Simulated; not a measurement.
All numbers below come from DFT PBE, scalar-relativistic, plane waves, PAW. All cells share a 420 eV cutoff and Γ-centred k meshes spaced at most about 0.3 Å⁻¹ (about 0.25 or finer for metals, 2π included). No spin polarisation.

All energies are static (0 K, no zero-point motion).

**Question.** Which of these relaxed structures of GaAsSe3 is the lowest in energy?
A.

```
CELL_PARAMETERS angstrom
5.10607 0.00000 0.00000
0.00000 5.10607 0.00000
0.00000 0.00000 5.10607
ATOMIC_POSITIONS crystal
Ga 0.00000 0.00000 0.00000
As 0.50000 0.50000 0.50000
Se 0.00000 0.50000 0.50000
Se 0.50000 0.50000 0.00000
Se 0.50000 0.00000 0.50000
```

B.

```
CELL_PARAMETERS angstrom
4.17090 0.00000 0.00000
-2.08545 3.61210 0.00000
0.00000 0.00000 8.24258
ATOMIC_POSITIONS crystal
Ga 0.00000 0.00000 0.50000
As 0.33333 0.66667 0.00000
Se 0.66667 0.33333 0.81437
Se 0.66667 0.33333 0.18563
Se 0.33333 0.66667 0.50000
```

C.

```
CELL_PARAMETERS angstrom
4.22736 0.00000 0.00000
-2.11368 3.66100 0.00000
0.00000 0.00000 16.10243
ATOMIC_POSITIONS crystal
Ga 0.66667 0.33333 0.75000
Ga 0.33333 0.66667 0.25000
As 0.00000 0.00000 0.50000
As 0.00000 0.00000 0.00000
Se 0.66667 0.33333 0.58282
Se 0.66667 0.33333 0.91718
Se 0.00000 0.00000 0.75000
Se 0.00000 0.00000 0.25000
Se 0.33333 0.66667 0.41718
Se 0.33333 0.66667 0.08282
```

D.

```
CELL_PARAMETERS angstrom
5.11418 0.00000 0.00000
0.00000 5.11418 0.00000
0.00000 0.00000 6.31942
ATOMIC_POSITIONS crystal
Ga 0.50000 0.50000 0.88371
As 0.00000 0.00000 0.01134
Se 0.00000 0.00000 0.36113
Se 0.50000 0.00000 0.84391
Se 0.00000 0.50000 0.84391
```

**Answer.** C. The next of these, D, lies 162 meV/atom higher. Forms: C P6_3/mmc; D P4mm; B P-6m2; A cubic perovskite type, Pm-3m. Counting As or Se atoms around Ga (for each partner element, those within 1.25 times its shortest distance or 1.15 times the sum of covalent radii, where it is the nearest in units of that sum or under 1.3; the shortest distance is added where it exceeds 1.18 times the sum of covalent radii): C has Ga 5; D has Ga 4; B has Ga 3; A has Ga 12 from 3.6 Å. All come from invented guesses.

Weakly bound directions are ill-defined at this level, which has no dispersion term (P4mm, P-6m2), and this can change margins and order among such cells. Cells relaxed within their symmetry can be saddle points. Some types were kept out of the candidates beforehand, so the set may lack a known form.
